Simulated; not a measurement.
Input and command of a calculation (plane waves; scalar-relativistic PAW potentials unless the input names others):

```yaml
crystal:
  lattice:
    - [3.1599799139, 0.0, 0.0]
    - [-1.5799899569, 2.7366228809, 0.0]
    - [0.0, 0.0, 36.621291569]
  atoms:
    - { symbol: Mo, position: [0.3333333333, 0.6666666667, 0.4903970876] }
    - { symbol: Mo, position: [0.6666666667, 0.3333333333, 0.4380245639] }
    - { symbol: "N", position: [0.0, 0.0, 0.4642108258] }
    - { symbol: Cl, position: [0.6666666667, 0.3333333333, 0.5414020911] }
    - { symbol: Cl, position: [0.3333333333, 0.6666666667, 0.3870195604] }
  periodic: [true, true, false]
basis:
  ecutwfc: "40.4 Ry"
kpoints:
  mp_grid: { grid: [15, 15, 1], shift: [0.5, 0.5, 0.0] }
hamiltonian:
  xc: pbe
  dispersion: d3bj
scf:
  occupations: { method: gaussian, width: 0.1 }
output:
  forces: true
  eigenvalues: true
  stress: true
```

```bash
dft run input.yaml --threads 2 --pin off --max-ram 6144MiB --backend cpu --events-out ev --progress --plain --runs-dir out
```

Abridged log:
```
Warning: crystal.symmetry: narrowed to the stabiliser of the k-point mesh — unitary ops 12 → 4; excluded 8 operations that carry a point of the 15×15×1 mesh (shift [0.5, 0.5, 0]) off the mesh (the run samples exactly the mesh kpoints.mp_grid names, as under crystal.symmetry.detect: false, and its converged state has the mesh's symmetry, not the crystal's; ε∞, the Born charges and the force constants of a linear response (`dielectric:` by the response, `phonons.method: dfpt`) are averaged over those of the crystal's operations that the state keeps within a tolerance, where `mesh_tensors`, `unav ...
Basis set: ecut = 549.67000216 eV, 9141 PW (Γ), exchange–correlation on 50×50×576 points (8 copies of the dense FFT grid, shifted against one another)
Bands: 29, of which v1, the nominal top of the filled ones, is band 24 counted from 1 (23 counted from 0)
Symmetry: 4 space group operations
k-points: 64 of 225
SCF iter   1: F=—  HF=-12458.456692 eV  |F-HF|=—  |Δ(HF+E_count)|=         —  Δρ=6.07e-3  dr2=5.55e-1  ethr=1.77e-3  ⟨swp⟩=13.8  Hψ=14778  notcnv=0
SCF iter   2: F=—  HF=-12458.391175 eV  |F-HF|=—  |Δ(HF+E_count)|=   6.55e-2  Δρ=3.27e-3  dr2=4.36e-2  ethr=1.18e-3  ⟨swp⟩=3.7  Hψ=4054  notcnv=0  defer=24
SCF iter   3: F=—  HF=-12458.386858 eV  |F-HF|=—  |Δ(HF+E_count)|=   4.32e-3  Δρ=2.21e-3  dr2=3.33e-2  ethr=9.28e-5  ⟨swp⟩=3.2  Hψ=4571  notcnv=0  defer=24
SCF iter   4: F=—  HF=-12458.381251 eV  |F-HF|=—  |Δ(HF+E_count)|=   5.61e-3  Δρ=8.79e-4  dr2=2.30e-3  ethr=7.09e-5  ⟨swp⟩=2.5  Hψ=3364  notcnv=0  defer=24
SCF iter   5: F=—  HF=-12458.380855 eV  |F-HF|=—  |Δ(HF+E_count)|=   3.96e-4  Δρ=2.14e-4  dr2=1.81e-4  ethr=4.90e-6  ⟨swp⟩=3.8  Hψ=4794  notcnv=0  defer=26
SCF iter   6: F=—  HF=-12458.380845 eV  |F-HF|=—  |Δ(HF+E_count)|=   9.26e-6  Δρ=3.82e-5  dr2=5.56e-6  ethr=3.85e-7  ⟨swp⟩=3.4  Hψ=4089  notcnv=0  defer=26
SCF iter   7: F=—  HF=-12458.381045 eV  |F-HF|=—  |Δ(HF+E_count)|=   2.00e-4  Δρ=9.88e-6  dr2=2.13e-7  ethr=1.18e-8  ⟨swp⟩=3.7  Hψ=4452  notcnv=0  defer=26
SCF iter   8: F=-12458.381045 eV  HF=-12458.381045 eV  |F-HF|=2.04e-8  |Δ(HF+E_count)|=   3.72e-7  Δρ=1.97e-6  dr2=1.12e-8  ethr=2.13e-10  ⟨swp⟩=16.7  Hψ=13808  notcnv=0
SCF 1 converged in 8 iterations: F = -12458.381045 eV  dr2 = 1.12e-8
SCF converged after 8 iterations
Free energy (F): -12458.381045 eV
Harris-Foulkes:  -12458.381045 eV  (|F-HF|=2.04e-8)
Internal energy: -12458.366515 eV  (E = F + TS)
E sigma→0 (E₀):  -12458.373780 eV
Entropy (-TS):   -0.014531 eV (-2.906 meV/atom)
Fermi energy:    -4.420643 eV
  E_disp       = -1.694372  (pairwise vdW)
--- Forces (eV/Å), atoms counted from 1 ---
  atom   1  Mo     0.00309458    -0.00178665     0.00993160
  atom   2  Mo    -0.00309458     0.00178665    -0.00993160
  atom   3  N      0.00000000     0.00000000     0.00000000
  atom   4  Cl    -0.00035257     0.00020356    -0.00045556
  atom   5  Cl     0.00035257    -0.00020356     0.00045556
--- 2D stress c σ (N/m, compression-positive) ---
       14.531516       0.001901       0.000000
        0.001901      14.533711       0.000000
        0.000000       0.000000       0.000000
  P = ½ c Tr σ = 14.5326 N/m
```

Apart from outputs, empty bands and the relaxation, which only the reference makes, the input differs from a reference run on usual settings in basis.ecutwfc: 420 → "40.4 Ry"; kpoints.mp_grid.shift: not typed → [0.5, 0.5, 0.0]. The reference, at the same geometry, ended its own course with largest force 0.001 eV/Å, no gap on the mesh. This run converged in 8 SCF iterations with an energy at zero smearing 1.25 meV/atom below the reference's, largest force 0.011 eV/Å, no gap on the mesh.

Timing: of two timed runs behind this (inputs of 5 atoms), the shorter took 28 s of wall time and the longer 94 s, on 2 threads (processor not recorded). For example: PBE+D3(BJ) relaxation, 94 s. The program was a development build.
